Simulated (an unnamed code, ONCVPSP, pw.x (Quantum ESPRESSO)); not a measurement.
# Equation-of-state test of one ONCV potential (Ir (Z = 77))

ONCVPSP 4.0.1 input, shortened (lines: element, Z, core and valence counts, functional; n l f; lmax; l rc ep ncon nbas qcut; lloc lpopt rc5 dvloc0; l nproj debl; icmod fcfact rcfact), LDA (Perdew-Wang 92), scalar-relativistic:

```
  Ir 77.00   10    5  -001012      upf
    1    0    2.00
    2    0    2.00
    2    1    6.00
    3    0    2.00
    3    1    6.00
    3    2   10.00
    4    0    2.00
    4    1    6.00
    4    2   10.00
    4    3   14.00
    5    0    2.00
    5    1    6.00
    5    2    7.00
    6    0    1.50
    6    1    0.50
    2
    0    1.80    0.00    3    6    7.90
    1    1.95    0.00    4    8    8.20
    2    1.80    0.00    4    9   10.50
    2    5    1.80    0.00
    0    2    2.50
    1    2    0.50
    2    0    2.00
    3    2.75    1.65
```

Atomic tests: cutoffs needed: 19 Ha and 23 Ha (the cutoffs (Ha) at which the residual kinetic energy of the hardest occupied pseudo-wave falls to 1 and 0.1 mHa per electron); ghost test: no bound ghost flagged; GHOST(+) flagged for p at 26.9 eV, s at 343.6 eV; largest excitation error: -146 meV (all-electron minus pseudo) for 5s2 5p5 5d7 6s2 6p0, out of 4 test configurations.

Crystal test: sc Ir in pw.x 7.5, no spin, 13³ k-points, Fermi–Dirac smearing 0.01 Ry, cutoffs 55/220 Ry. The reference is all-electron LAPW (unnamed code) with the same functional, mesh and smearing; V0 and B0 come from Birch–Murnaghan fits to the pressures at five volumes. Errors are pseudo minus all-electron; Δ is the rms difference of the E(V) curves that follow from these fits, minima aligned, over ±6 % about the mean V0. Mesh and smearing are coarse, so the numbers serve the comparison and aren't converged zero-temperature values; the lattice is a test structure that the element need not adopt.

```
V (Å³/atom)  P all-electron (GPa)  P pseudo (GPa)
     15.253                 19.40           14.38
     15.655                 10.09            5.54
     16.056                  2.06           -2.08
     16.457                 -4.87           -8.63
     16.859                -10.85          -14.26
```

All-electron: a0 = 2.529 Å (V0 = 16.17 Å³/atom), B0 = 288.0 GPa.

Pseudopotential: mean pressure error (GPa): -4.17; a0 (Å): 2.517; a0 error (%): -0.47; B0 error (%): +1.6; Δ (meV/atom): 14.6. The generator flags a localised state at positive energy (p at 27 eV).

Q: At the middle volume, how do free energy and pressure move when the wave cutoff is lowered (ecutrho kept at four times it)?

A:

```tsv
cutoff (Ry)	shift of F (meV/atom)	shift of P (GPa)
25	+4835.8	-174.46
33	+817.8	-40.48
44	+59.1	-4.02
```

The run at the middle volume (84 k-points, 8 iterations) took about 14 s on one core of a shared host (Intel(R) Xeon(R) Platinum 8375C CPU @ 2.90GHz, 128 threads, 992 GiB, load 87).
